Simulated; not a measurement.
Method: DFT PBE, scalar-relativistic, plane waves, PAW. Settings: cutoff 420 eV, Γ-centred meshes spaced at most about 0.3 Å⁻¹, and about 0.25 Å⁻¹ or finer for metals (2π included), Gaussian smearing. Spin is collinear.

Temperature and zero-point effects are left out.

Compare these two cells of Ni2Cl, each relaxed at this level.

A. (parallel moments up to 0.9 μB)

```cif
data_structure
_symmetry_space_group_name_H-M 'P-6m2'
_symmetry_Int_Tables_number 187
_cell_length_a 2.9485
_cell_length_b 2.9485
_cell_length_c 5.8603
_cell_angle_alpha 90.000
_cell_angle_beta 90.000
_cell_angle_gamma 120.000
_cell_volume 44.12
loop_
_atom_site_label
_atom_site_type_symbol
_atom_site_symmetry_multiplicity
_atom_site_Wyckoff_symbol
_atom_site_fract_x
_atom_site_fract_y
_atom_site_fract_z
_atom_site_occupancy
Ni1 Ni 2 h 0.33333 0.66667 0.69365 1
Cl1 Cl 1 a 0.00000 0.00000 0.00000 1
```

B. (parallel moments up to 0.7 μB)

```cif
data_structure
_symmetry_space_group_name_H-M 'F-43m'
_symmetry_Int_Tables_number 216
_cell_length_a 5.6772
_cell_length_b 5.6772
_cell_length_c 5.6772
_cell_angle_alpha 90.000
_cell_angle_beta 90.000
_cell_angle_gamma 90.000
_cell_volume 182.98
loop_
_atom_site_label
_atom_site_type_symbol
_atom_site_symmetry_multiplicity
_atom_site_Wyckoff_symbol
_atom_site_fract_x
_atom_site_fract_y
_atom_site_fract_z
_atom_site_occupancy
Ni1 Ni 4 d 0.25000 0.25000 0.75000 1
Ni2 Ni 4 b 0.50000 0.00000 0.00000 1
Cl1 Cl 4 a 0.00000 0.00000 0.00000 1
```

Problem. Which would you expect to be lower, and how large is the difference?

Solution. A is lower, by 33 meV/atom. A has space group P-6m2 (No. 187), 14.7 Å³/atom and no gap on its mesh; B has space group F-43m (No. 216), 15.2 Å³/atom and no gap. Counting Cl atoms around Ni (those within 1.25 times the shortest such distance or 1.15 times the sum of covalent radii; the shortest distance is added where it is long for a bond; a slash parts the counts of unlike sites), A has Ni 3 and B has Ni 4/6 from 2.8 Å. The denser one is the lower, and pressure would at first widen the difference. Even the lower one lies +0.57 eV/atom against the reference forms of the elements (uncorrected), so neither is stable at this level. In A, around Ni lie 1 Ni at 2.27 Å, 3 Cl at 2.47 Å and 6 Ni at 2.95 Å; around Cl lie 6 Ni at 2.47 Å and 6 Cl at 2.95 Å. In B, around Ni on its first site lie 4 Cl at 2.46 Å and 4 Ni at 2.46 Å; Ni on its second site is surrounded by 4 Ni at 2.46 Å and 6 Cl at 2.84 Å; Cl has 4 Ni at 2.46 Å and 6 Ni at 2.84 Å. Both come from invented guesses. The lowest form computed isn't among them: it has space group P4/nmm (No. 129), 17.6 Å³/atom and lies 0.40 eV/atom below the best shown.

No Hubbard U is applied to the 3d shell of Ni. The magnetic state reached may not be the lowest. Cells relaxed within their symmetry can be saddle points. Some types were kept out of the candidates beforehand, so the set may lack a known form.
